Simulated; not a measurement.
Computed with DFT PBE, scalar-relativistic, plane waves, PAW. Settings: cutoff 420 eV, Γ-centred meshes spaced at most about 0.3 Å⁻¹, and about 0.25 Å⁻¹ or finer for metals (2π included), Gaussian smearing. No spin polarisation.

All energies are static (0 K, no zero-point motion).

Compare these two cells of Al4B3P, each relaxed at this level.

1.

```
Al B P
1.0
     3.50934    0.00000    0.00000
    -1.75467    3.03917    0.00000
     0.00000    0.00000    9.60931
Al B P
4 3 1
Direct
  0.66667 0.33333 0.33550
  0.66667 0.33333 0.87399
  0.33333 0.66667 0.66450
  0.33333 0.66667 0.12601
  0.00000 0.00000 0.00000
  0.00000 0.00000 0.81937
  0.00000 0.00000 0.18063
  0.00000 0.00000 0.50000
```

2.

```
Al B P
1.0
     3.03919    0.00000    0.00000
    -1.51959    2.63201    0.00000
     0.00000    0.00000   23.82287
Al B P
8 6 2
Direct
  0.66667 0.33333 0.36032
  0.00000 0.00000 0.79239
  0.00000 0.00000 0.20761
  0.00000 0.00000 0.93064
  0.00000 0.00000 0.06936
  0.33333 0.66667 0.63968
  0.33333 0.66667 0.45358
  0.66667 0.33333 0.54642
  0.66667 0.33333 0.86303
  0.33333 0.66667 0.86045
  0.33333 0.66667 0.13697
  0.66667 0.33333 0.13956
  0.33333 0.66667 0.99934
  0.66667 0.33333 0.00066
  0.33333 0.66667 0.28180
  0.66667 0.33333 0.71820
```

Question: Which would you expect to be lower, and how large is the difference?

Answer: Cell 2 is lower, by 97 meV/atom. Cell 1 has space group P-3m1 (No. 164), 12.8 Å³/atom and no gap on its mesh; cell 2 has space group P-3m1 (No. 164), 11.9 Å³/atom and no gap. Counting B or P atoms around Al (for each partner element, those within 1.25 times its shortest distance or 1.15 times the sum of covalent radii, where it is the nearest in units of that sum or under 1.3; a plus sign parts groups by distance over the sum of covalent radii; the shortest distance is added where it exceeds 1.18 times the sum of covalent radii; a slash parts the counts of unlike sites), cell 1 has Al 6 and cell 2 has Al 3/1+6 from 4.1 Å/9/12. Cell 1 holds B–B units of three or more atoms (shortest 1.74 Å); cell 2 holds B–B nets (shortest 1.75 Å). The denser one is the lower, and pressure would at first widen the difference. Both come from invented guesses.

Cells relaxed within their symmetry can be saddle points.
